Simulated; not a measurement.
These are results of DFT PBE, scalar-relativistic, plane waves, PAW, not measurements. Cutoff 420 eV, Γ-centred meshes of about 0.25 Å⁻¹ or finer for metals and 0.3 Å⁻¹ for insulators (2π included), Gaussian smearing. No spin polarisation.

All energies are static (0 K, no zero-point motion).

Two forms of Si₂Sn were relaxed alike.

A.

```cif
data_structure
_symmetry_space_group_name_H-M 'Imma'
_symmetry_Int_Tables_number 74
_cell_length_a 4.0722
_cell_length_b 12.4502
_cell_length_c 5.8748
_cell_angle_alpha 90.000
_cell_angle_beta 90.000
_cell_angle_gamma 90.000
_cell_volume 297.85
loop_
_atom_site_label
_atom_site_type_symbol
_atom_site_symmetry_multiplicity
_atom_site_Wyckoff_symbol
_atom_site_fract_x
_atom_site_fract_y
_atom_site_fract_z
_atom_site_occupancy
Si1 Si 8 h 0.00000 0.43114 0.36073 1
Sn1 Sn 4 e 0.50000 0.25000 0.91234 1
```

B.

```cif
data_structure
_symmetry_space_group_name_H-M 'P-3m1'
_symmetry_Int_Tables_number 164
_cell_length_a 4.1487
_cell_length_b 4.1487
_cell_length_c 10.1728
_cell_angle_alpha 90.000
_cell_angle_beta 90.000
_cell_angle_gamma 120.000
_cell_volume 151.63
loop_
_atom_site_label
_atom_site_type_symbol
_atom_site_symmetry_multiplicity
_atom_site_Wyckoff_symbol
_atom_site_fract_x
_atom_site_fract_y
_atom_site_fract_z
_atom_site_occupancy
Si1 Si 2 d 0.33333 0.66667 0.53463 1
Si2 Si 2 d 0.66667 0.33333 0.23313 1
Sn1 Sn 2 c 0.00000 0.00000 0.14027 1
```

Task: Which is lower in energy, and by how much?

Result: A is lower, by 8 meV/atom. A has Si and Sn ordered on diamond sites, space group Imma (No. 74), 24.8 Å³/atom and no gap on its mesh; B has Si and Sn ordered on diamond sites, space group P-3m1 (No. 164), 25.3 Å³/atom and no gap. Counting Si atoms around Sn (those within 1.25 times the shortest such distance or 1.15 times the sum of covalent radii), A has Sn 2 and B has Sn 3. Even the lower one lies +0.13 eV/atom against the reference forms of the elements (uncorrected), so neither is stable at this level. Both come from trial cells of a structure search.

The zero gap of Imma, P-3m1 may come from the functional, which often closes small gaps. With atoms moved at random, A and B came back.

Form A is favoured by only 8 meV/atom, even though B has more Si-Sn contacts around each Sn (3 against 2). Maximising unlike bonds therefore does not decide the order here, as expected for two isovalent group 14 elements of similar electronegativity, where such bonds gain little ionic energy. The likelier cause is strain. In B, a buckled Si-only layer must share its in-plane period with the larger Sn atoms, which flattens it and clearly stretches its Si-Si bonds. A links Sn into zigzag chains and keeps its Si-Si bonds closer to their normal length, at the price of somewhat shorter Sn-Sn bonds; its smaller volume fits this picture.

The same size mismatch, with little chemical gain to offset it, probably accounts for most of the +0.13 eV/atom relative to the elements, in line with the very low mutual solubility of Si and Sn. The return of both forms after random displacement suggests local minima, but doesn't exclude instabilities that need a larger cell.

Wall-clock times, where recorded: PBE cell relaxation (2 runs, 6 atoms), 54 s to 2.6 min each on one thread; PBE phonon run, 20 min on 3 threads. They ran on Intel Xeon Platinum 8488C (Sapphire Rapids). Launch command of the longest: `dft run input.yaml --threads 3 --pin off --max-ram 7680MiB --backend cpu --events-out ev --progress --plain --runs-dir out`. The times give a sense of scale, and aren't a controlled comparison. The hosts were shared, so the times are rough. The program was a development build.
